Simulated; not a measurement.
# KYSe2: a single-point run

The task is a single-point run on KYSe2. The structure is shown as the input types it. The cell is built on a prototype (ordering on rocksalt) and needn't be the phase found in nature.

Program: an electronic-structure code. Level of theory: density functional or hybrid calculation with the settings of its input, plane waves (as first typed). These are calculated values, not measurements.

3 further runs of the same task are left out: 3 that didn't finish.

### 1 Starting point

The structure is trigonal, space group R-3m (No. 166). Conventional cell: a = 4.200 Å, b = 4.200 Å, c = 22.831 Å, α = 90.00°, β = 90.00°, γ = 120.00°. Around K (site symmetry -3m) lie 6 Se at 3.30 Å. Y (site symmetry -3m) is surrounded by 6 Se at 2.89 Å. Se (site symmetry 3m) is surrounded by 3 Y at 2.89 Å and 3 K at 3.30 Å.

Coordinates:

```cif
data_structure
_symmetry_space_group_name_H-M 'R-3m:H'
_symmetry_Int_Tables_number 166
_cell_length_a 4.2003
_cell_length_b 4.2003
_cell_length_c 22.8312
_cell_angle_alpha 90.000
_cell_angle_beta 90.000
_cell_angle_gamma 120.000
_cell_volume 348.83
loop_
_atom_site_label
_atom_site_type_symbol
_atom_site_symmetry_multiplicity
_atom_site_Wyckoff_symbol
_atom_site_fract_x
_atom_site_fract_y
_atom_site_fract_z
_atom_site_occupancy
K1 K 3 a 0.00000 0.00000 0.00000 1
Y1 Y 3 b 0.66667 0.33333 0.83333 1
Se1 Se 6 c 0.33333 0.66667 0.90209 1
```

### 2 Input and run

input.yaml reads:

```yaml
crystal:
  lattice:
    - [2.1001368361, 1.2125145677, 7.6103941307]
    - [-2.1001368361, 1.2125145677, 7.6103941307]
    - [0.0, -2.4250291354, 7.6103941307]
  atoms:
    - { symbol: K, position: [1.0, 0.0, 0.0] }
    - { symbol: "Y", position: [0.5, 0.5, 0.5] }
    - { symbol: Se, position: [0.2354262155, 0.2354262155, 0.2354262155] }
    - { symbol: Se, position: [0.7645737845, 0.7645737845, 0.7645737845] }
kpoints:
  mp_grid: { grid: [6, 6, 6] }
hamiltonian:
  xc: pbe
scf:
  occupations: { method: gaussian, width: 1.5 }
  n_extra_bands: 5
output:
  forces: true
  stress: true
  eigenvalues: true
```

The run is started by

```bash
> dft run input.yaml --threads 4 --pin off --max-ram 3686MiB --backend cpu --events-out ev --progress --plain --runs-dir out
```

Q: Will this input give a usable result? If not, why, and what should change?

The program finished normally. That alone doesn't make the input a sound one.

The suspect setting: scf.occupations.method is gaussian; scf.occupations.width is 1.5. Occupations are smeared over electronvolts, wider than many features of the bands.

The test: delete scf.occupations.width (the default then holds) and set scf.occupations.method to fixed.

Of two timed runs behind this (inputs of 4 atoms), the shorter took 1.7 s of wall time and the longer 2.2 s, on 4 threads (processor not recorded). Among them: PBE single point, 1.7 s. The program was a development build.
